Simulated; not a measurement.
All numbers below come from DFT PBE, scalar-relativistic, plane waves, PAW. All cells share a 420 eV cutoff and Γ-centred k meshes spaced at most about 0.3 Å⁻¹ (about 0.25 or finer for metals, 2π included). Collinear spin in cells that started with moments and kept them past the coarse steps, no spin elsewhere.

Each of these unrelaxed guesses is relaxed in cell and atoms within its symmetry. A guess keeps its type if space group and coordination stay and the shape of the cell changes little (axis ratios within about 15 %, angles within 6°); the volume may change.

1. B2Ru3

```
CELL_PARAMETERS angstrom
3.61700 0.00000 0.00000
-1.80850 3.13241 0.00000
0.00000 0.00000 4.38712
ATOMIC_POSITIONS crystal
B 0.66667 0.33333 0.85756
B 0.33333 0.66667 0.14244
Ru 0.66667 0.33333 0.36004
Ru 0.33333 0.66667 0.63996
Ru 0.00000 0.00000 0.00000
```

2. MnHg (collinear spin from parallel moments)

```
CELL_PARAMETERS angstrom
0.00000 3.18785 3.18785
3.18785 0.00000 3.18785
3.18785 3.18785 0.00000
ATOMIC_POSITIONS crystal
Mn 0.00000 0.00000 0.00000
Hg 0.50000 0.50000 0.50000
```

3. HfBF

```
CELL_PARAMETERS angstrom
2.91251 0.00000 0.00000
0.00000 2.91251 0.00000
0.00000 0.00000 4.09120
ATOMIC_POSITIONS crystal
Hf 0.50000 0.50000 0.50000
B 0.50000 0.50000 0.00000
F 0.00000 0.00000 0.00000
```

4. B2Te

```
CELL_PARAMETERS angstrom
3.24257 0.00000 0.00000
-1.62128 2.80815 0.00000
0.00000 0.00000 11.05938
ATOMIC_POSITIONS crystal
B 0.00000 0.00000 0.61789
B 0.00000 0.00000 0.11789
B 0.66667 0.33333 0.38208
B 0.33333 0.66667 0.88208
Te 0.33333 0.66667 0.50004
Te 0.66667 0.33333 0.00004
```

5. MgHgBr3

```
CELL_PARAMETERS angstrom
4.91816 0.00000 0.00000
0.00000 4.91816 0.00000
0.00000 0.00000 4.91816
ATOMIC_POSITIONS crystal
Mg 0.50000 0.50000 0.50000
Hg 0.00000 0.00000 0.00000
Br 0.50000 0.00000 0.00000
Br 0.00000 0.50000 0.00000
Br 0.00000 0.00000 0.50000
```

Problem. Which guesses survive the relaxation?

Solution. Guesses 2, 3 and 5 keep their type.

| guess | kept | start group | end group | V start (Å³/atom) | V end | b/a and c/a, end over start | nearest neighbours start | nearest neighbours end |
| --- | --- | --- | --- | --- | --- | --- | --- | --- |
| 1 | no | P-3m1 | P-3m1 | 9.9 | 11.1 | 1.00, 2.13 | B 11, Ru 6/8 | B 6, Ru 3/6 |
| 2 | yes | Fm-3m | Fm-3m | 32.4 | 20.9 | 1.00, 1.00 | Hg 6, Mn 6 | Hg 6, Mn 6 |
| 3 | yes | P4/mmm | P4/mmm | 11.6 | 15.6 | 1.00, 1.13 | B 6, F 4, Hf 2 | B 6, F 4, Hf 2 |
| 4 | no | P6_3mc | P6_3mc | 16.8 | 15.1 | 1.00, 1.02 | B 3, Te 6 | B 3, Te 1 |
| 5 | yes | Pm-3m | Pm-3m | 23.8 | 34.0 | 1.00, 1.00 | Br 2, Hg 6, Mg 12 | Br 2, Hg 6, Mg 12 |

Neighbours count within 15 % of an atom's shortest distance; end groups are read at 0.02 Å (0.05 Å in metals).

No dispersion correction is applied, so the spacing and binding between layers, chains or molecules are poorly described (B2Te P6_3mc). These runs have no spin–orbit coupling, which can matter for Hf, Hg and Te. In MgHgBr3 Pm-3m an odd number of electrons in the primitive cell allows no gap without spin; a larger cell or a magnetic state could open one. Another magnetic order may lie lower. Cells relaxed within their symmetry can be saddle points.

In counts of neighbours, a slash parts the counts of unlike sites.

Run times: 5 of the runs behind this (PBE cell relaxation; inputs of 2 to 6 atoms) needed 35 s to 2.1 min of wall time each (median 88 s), on one thread of various Arm Neoverse and Intel Xeon processors. Launch command: `dft run input.yaml --threads 1 --pin off --max-ram 2560MiB --backend cpu --events-out ev --progress --plain --runs-dir out`. The hosts were shared, so the times are rough. The program was a development build.
